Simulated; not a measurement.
A trial cell of LiGa2F6, before relaxation:

```cif
data_structure
_symmetry_space_group_name_H-M 'P 1'
_symmetry_Int_Tables_number 1
_cell_length_a 5.3998
_cell_length_b 5.3998
_cell_length_c 5.3998
_cell_angle_alpha 60.000
_cell_angle_beta 60.000
_cell_angle_gamma 60.000
_cell_volume 111.33
loop_
_atom_site_label
_atom_site_type_symbol
_atom_site_fract_x
_atom_site_fract_y
_atom_site_fract_z
_atom_site_occupancy
Li1 Li 0.00000 0.00000 0.00000 1
Ga1 Ga 0.75000 0.75000 0.75000 1
Ga2 Ga 0.25000 0.25000 0.25000 1
F1 F 0.75787 0.75787 0.24213 1
F2 F 0.75787 0.24213 0.75787 1
F3 F 0.24213 0.75787 0.24213 1
F4 F 0.24213 0.24213 0.75787 1
F5 F 0.24213 0.75787 0.75787 1
F6 F 0.75787 0.24213 0.24213 1
```

All numbers below come from DFT PBE, scalar-relativistic, plane waves, PAW. Cutoff 420 eV, Gaussian smearing, Γ-centred meshes. Cell and atoms relax first on a coarse mesh and then on a finer one. In between, the cell is made exact in the group found at 0.06 Å. In metals the finer mesh still leaves noise of several meV/atom or more. The steps can't lower the symmetry of their start. No spin polarisation in the relaxation; trial moments died out in a coarse test.

A guess keeps its type if space group and coordination stay and the shape of the cell changes little (axis ratios within about 15 %, angles within 6°); the volume may change.

**Question.** Will the relaxed cell still be of the starting type?

**Answer.** It keeps its type. The symmetry stays Fm-3m (No. 225). The volume per atom shrinks by 21.5 %, from 12.4 to 9.7 Å³. The shortest distance goes from 1.85 Å (Li–F) to 1.78 Å (Li–F). Counting neighbours within 15 % of an atom's shortest distance, the start has F 1, Ga 12, Li 6 and the end F 1, Ga 12, Li 6.

The last run used a 10×10×10 mesh for its 9-atom cell and Gaussian smearing of 0.10 eV. An odd number of electrons in the primitive cell allows no gap without spin; a larger cell or a magnetic state could open one. Symmetry constrained the relaxation, so the result can be a saddle point.

Wall time of the runs with 9 atoms in the input, where recorded: PBE single point (3 runs), 2.3 to 9.1 s each; PBE cell relaxation (2 runs), 20 to 31 s each. They ran on one thread of Arm Neoverse V2. Launch command: `dft run input.yaml --threads 1 --pin off --max-ram 2048MiB --backend cpu --events-out ev --progress --plain --runs-dir out`. The times give a sense of scale, and aren't a controlled comparison. The hosts were shared with other jobs. The program was a development build.
